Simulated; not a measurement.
## One structure, 3 elements: K2S3, K2Se3, K2Te3

Plane-wave DFT with scalar-relativistic PAW potentials, cutoff 420 eV, Γ-centred meshes chosen by cell and gap, Gaussian smearing with energies taken to zero width. Every cell was relaxed (cell and atoms) in a run of its own, within the symmetry of its start. Functional: PBE.

All members share space group P-3m1 and the same sites; only the element on one set of sites changes (S, Se, Te). Members needn't be the stable form of their composition. Energies over the elements, where given, are against the elements' standard states in the same functional (H₂, N₂, O₂ and halogens uncorrected, Hg as a solid). The first member:

Space group P-3m1 (No. 164). a = 4.198 Å, b = 4.198 Å, c = 9.839 Å, α = 90.00°, β = 90.00°, γ = 120.00°
```
atom site symmetry x y z
   K    2d       3m.  0.3333  0.6667  0.1900
   S    1a      -3m.  0.0000  0.0000  0.0000
   S    2d       3m.  0.3333  0.6667  0.5254
```

```csv
compound,V (Å³/atom),a (Å),c (Å),energy over elements (eV/atom)
K2S3,30.03,4.198,9.839,-0.354
K2Te3,46.74,5.111,10.331,-0.482
```

Problem. Predict the member with Se.

Solution. V (Å³/atom) 36.09, a (Å) 4.552, c (Å) 10.058, energy over elements (eV/atom) -0.519. Interpolating linearly in period between S and Te would give 38.39 Å³/atom (6.3 % too large), with -0.418 eV/atom over the elements. Over the whole series the volume grows at each step down the group; all are metallic on the mesh; binding against the elements is strongest for Se.

Spin-orbit coupling is left out, which matters for the bands of heavy elements. Spin polarisation was left out, and a magnetic state may lie lower.

Timing: 7 timed runs behind this needed 4.4 s to 2.6 min of wall time each (median 25 s), on 1 to 10 threads of various Arm Neoverse and Intel Xeon processors (where recorded). Launch command of the longest: `dft run input.yaml --threads 1 --pin off --max-ram 2560MiB --backend cpu --events-out ev --progress --plain --runs-dir out`. Some hosts were shared with other jobs. The program was a development build.
